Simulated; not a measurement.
# Strain and the gap of AlGaN2 (ordering on rocksalt)

AlGaN2 as one 4-atom ordering (P4/mmm) on the rocksalt lattice, relaxed with r2SCAN in a plane-wave code. Space group P4/mmm (No. 123), tetragonal; a = 2.923 Å, c = 4.137 Å in the conventional setting, 8.83 Å³ an atom. Al has 6 N at 2.07 Å; N has 4 Ga at 2.07 Å and 2 Al at 2.07 Å; Ga has 6 N at 2.07 Å; N has 4 Al at 2.07 Å and 2 Ga at 2.07 Å.

The axes x, y and z are those of this cell:
```
CELL_PARAMETERS angstrom
2.92256 0.00000 0.00000
0.00000 2.92256 0.00000
0.00000 0.00000 4.13723
ATOMIC_POSITIONS crystal
Al 0.00000 0.00000 0.00000
N 0.00000 0.00000 0.50000
Ga 0.50000 0.50000 0.50000
N 0.50000 0.50000 0.00000
```

Unstrained: The PBE gap is indirect, 1.178 eV (R to M), below the direct gap of 2.321 eV at Γ. With r2SCAN the valence top lies at R and the conduction bottom at M, 1.746 eV higher; the smallest vertical gap, at Γ, is 2.918 eV. With HSE06 the valence top lies at R and the conduction bottom at M, 2.545 eV higher; the smallest vertical gap, at Γ, is 3.681 eV. Meshes: PBE 8×8×6, r2SCAN 8×8×6, HSE06 6×6×4. Strains are changes of length per length. After each strain the atoms were relaxed again with r2SCAN within the symmetry that the strain leaves, so tilts or polar shifts that break it weren't tested; points keep the names that they have in the unstrained zone. The calculation is spin-unpolarised, and the structure need not be a phase that has been made.

Changes of the least gap in eV (an overlap counts as a negative gap):

| strain | volume change (%) | space group | PBE | r2SCAN | HSE06 | energy rise, r2SCAN (meV/atom) |
| --- | --- | --- | --- | --- | --- | --- |
| uniaxial -4.46 % along z | -4.5 | P4/mmm | +0.373 | +0.386 | +0.433 | 26.9 |
| biaxial +3.03 % in x and y, z held | +6.2 | P4/mmm | -0.357 | -0.389 | -0.425 | 27.2 |

Uniaxial -4.46 % along z, other directions held. HSE06: the gap goes from 2.545 to 2.978 eV (+0.433 eV). Stress change with r2SCAN, compression positive: xx +9.32, yy +9.32, zz +23.93 GPa.

Biaxial +3.03 % in x and y, z held. HSE06: the gap goes from 2.545 to 2.120 eV (-0.425 eV). Stress change with r2SCAN, compression positive: xx -14.89, yy -14.89, zz -10.45 GPa.

The meshes of the hybrids are coarse, so their gaps aren't converged to the digits shown.

Wall time of the runs with 4 atoms in the input: PBE single point (2 runs), 0.87 to 0.97 s each on 4 threads; PBE band structure, 2.1 s on 2 threads; r2SCAN single point (3 runs), 2.2 to 4.3 s each on 2 to 4 threads; PBE relaxation, 14 s on 2 threads; r2SCAN relaxation, 14 s on 2 threads; HSE06 single point (3 runs), 25 to 60 s each on 2 to 4 threads. They ran on AMD EPYC 7R43 (Zen 3), where recorded. Launch command of the longest: `dft run input.yaml --threads 2 --pin off --max-ram 2211MiB --backend cpu --events-out ev --progress --plain --runs-dir out`. This isn't a like-for-like benchmark. Some hosts were shared, and the program was a development build.
